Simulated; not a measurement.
This trial cell of Ni₂TeO₂ was written down by chemical analogy (Pnnm, No. 58). Its size is a guess.

```
Ni Te O
1.0
     3.50000    0.00000    0.00000
     0.00000   11.70000    0.00000
     0.00000    0.00000    3.40000
Ni Te O
4 2 4
Direct
  0.04000 0.35000 0.00000
  0.54000 0.15000 0.50000
  0.96000 0.65000 0.00000
  0.46000 0.85000 0.50000
  0.50000 0.50000 0.50000
  0.00000 0.00000 0.00000
  0.52000 0.25000 0.00000
  0.02000 0.25000 0.50000
  0.48000 0.75000 0.00000
  0.98000 0.75000 0.50000
```

All numbers below come from DFT PBE, scalar-relativistic, plane waves, PAW. Cutoff 420 eV, Gaussian smearing, Γ-centred meshes. Cell and atoms relax first on a coarse mesh, the cell is then made exact in the group found at 0.06 to 0.08 Å, and last on a converged mesh; the steps can't lower the symmetry of their start. Collinear spin, starting moments Ni 2.0 (×4) μB; the moments died out early, so the last step has no spin.

A guess keeps its type if space group and coordination stay and the shape of the cell changes little (axis ratios within about 15 %, angles within 6°); the volume may change.

Task: Does this structure survive the relaxation?

Result: It doesn't keep its type. The symmetry goes from Pnnm (No. 58) to Immm (No. 71), and the primitive cell from 10 to 5 atoms. The volume per atom shrinks by 0.7 %, from 13.9 to 13.8 Å³. The shortest distance goes from 2.05 Å (Ni–O) to 1.84 Å (Ni–O). Counting neighbours within 15 % of an atom's shortest distance, the start has Ni 4, O 4, Te 8 and the end Ni 2, O 2, Te 4. In detail, at the end around Ni lie 2 O at 1.84 Å, 2 O at 2.17 Å and 2 Te at 2.59 Å; Te has 4 Ni at 2.59 Å; around O lie 2 Ni at 1.84 Å and 2 Ni at 2.17 Å.

```cif
data_structure
_symmetry_space_group_name_H-M 'Immm'
_symmetry_Int_Tables_number 71
_cell_length_a 3.4855
_cell_length_b 3.5734
_cell_length_c 11.1037
_cell_angle_alpha 90.000
_cell_angle_beta 90.000
_cell_angle_gamma 90.000
_cell_volume 138.30
loop_
_atom_site_label
_atom_site_type_symbol
_atom_site_symmetry_multiplicity
_atom_site_Wyckoff_symbol
_atom_site_fract_x
_atom_site_fract_y
_atom_site_fract_z
_atom_site_occupancy
Ni1 Ni 4 j 0.50000 0.00000 0.82719 1
Te1 Te 2 a 0.00000 0.00000 0.00000 1
O1 O 4 i 0.50000 0.50000 0.78932 1
```

The last run used a 12×12×12 mesh for its 5-atom cell and Gaussian smearing of 0.10 eV. Spin–orbit coupling, which can matter for Te, is left out. No Hubbard U is applied to the 3d shell of Ni. Trial moments died out on the coarse mesh, so the last step has no spin; another magnetic start might hold. A later test with randomly moved atoms came back to the same energy, though modes that don't fit the test's cell weren't probed.

Run times: 3 of the runs behind this (inputs of 5 to 10 atoms; 1 unconverged or failed) lasted 1.8 to 5.2 min of wall time each, on one thread of Intel Xeon 6975P-C (Granite Rapids). Launch command: `dft run input.yaml --threads 1 --pin off --max-ram 2560MiB --backend cpu --events-out ev --progress --plain --runs-dir out`. The hosts were shared with other jobs. The program was a development build.
